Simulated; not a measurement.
ZnBr2, 3R-MoS2 type, relaxed with r2SCAN+rVV10: 5 runs in a PAW code, each a calculation of independent-particle optics. The symmetry is R3m (No. 160, trigonal); conventional cell a = 3.628 Å, c = 19.642 Å, 24.88 Å³ an atom. Zn is surrounded by 6 Br at 2.66 Å; Br is surrounded by 3 Zn at 2.66 Å. No spin polarisation and no zero-point or thermal motion; the cell was built from a prototype and may be hypothetical.

```yaml
crystal:
  lattice:
    - [1.81405, 1.04734, 6.54745]
    - [-1.81405, 1.04734, 6.54745]
    - [0.00000, -2.09468, 6.54745]
  atoms:
    - { symbol: Zn, position: [0.00000, 0.00000, 0.00000] }
    - { symbol: Br, position: [0.41644, 0.41644, 0.41644] }
    - { symbol: Br, position: [0.25023, 0.25023, 0.25023] }
```

On meshes this coarse, single peaks can be features of the mesh. No local fields, no excitons; the zone sum runs over the cells of the mesh, and ε∞ includes the bands left out of the spectrum. Up to four peaks are listed, those above 15 % of the tallest and inside the complete range; the four can differ from row to row. Rows marked drawn have settings drawn at random (some not listed).

```json
{"functional": "PBE", "k mesh": "6×6×6", "broadening (eV)": "0.1", "scissors (eV)": "0.00", "range (eV)": "0–15", "settings": "chosen", "direct gap on the mesh before scissors (eV)": "2.40", "ε∞ xx": "5.17", "ε∞ yy": "5.17", "ε∞ zz": "5.35", "complete up to (eV)": "15.0", "tallest peaks of mean ε₂ (eV)": "5.95 6.30 7.80 8.45"}
{"functional": "r2SCAN", "k mesh": "6×6×6", "broadening (eV)": "0.1", "scissors (eV)": "0.00", "range (eV)": "0–15", "settings": "chosen", "direct gap on the mesh before scissors (eV)": "2.99", "ε∞ xx": "4.59", "ε∞ yy": "4.59", "ε∞ zz": "4.74", "complete up to (eV)": "15.0", "tallest peaks of mean ε₂ (eV)": "6.45 6.80 8.50 9.10"}
{"functional": "PBE", "k mesh": "6×6×6", "broadening (eV)": "0.1", "scissors (eV)": "1.18 (to HSE06)", "range (eV)": "0–15", "settings": "chosen", "direct gap on the mesh before scissors (eV)": "2.40", "ε∞ xx": "4.55", "ε∞ yy": "4.55", "ε∞ zz": "4.69", "complete up to (eV)": "15.0", "tallest peaks of mean ε₂ (eV)": "7.15 7.45 9.00 9.65"}
{"functional": "PBE", "k mesh": "4×4×4", "broadening (eV)": "0.25", "scissors (eV)": "0.60", "range (eV)": "0.5–30", "settings": "drawn", "direct gap on the mesh before scissors (eV)": "2.39", "ε∞ xx": "4.85", "ε∞ yy": "4.85", "ε∞ zz": "5.01", "complete up to (eV)": "30.0", "tallest peaks of mean ε₂ (eV)": "5.20 6.90 8.40"}
{"functional": "PBE", "k mesh": "6×6×6", "broadening (eV)": "0.4", "scissors (eV)": "2.50", "range (eV)": "2–15", "settings": "drawn", "direct gap on the mesh before scissors (eV)": "2.40", "ε∞ xx": "4.07", "ε∞ yy": "4.07", "ε∞ zz": "4.19", "complete up to (eV)": "15.0", "tallest peaks of mean ε₂ (eV)": "10.30"}
```

The fundamental gap is indirect (2.31 eV with PBE on 6×6×6); the table holds the direct one. The two differ by only 0.10 eV.

The runs are scalar-relativistic, without spin-orbit coupling.

Timing: 5 timed runs behind this (inputs of 3 atoms) needed 23 to 62 s of wall time each (median 32 s), on 4 threads of Arm Neoverse N1. Launch command: `dft run input.yaml --threads 4 --pin off --max-ram 3686MiB --backend cpu --events-out ev --progress --plain --runs-dir out`. The hosts were shared with other jobs. The program was a development build.
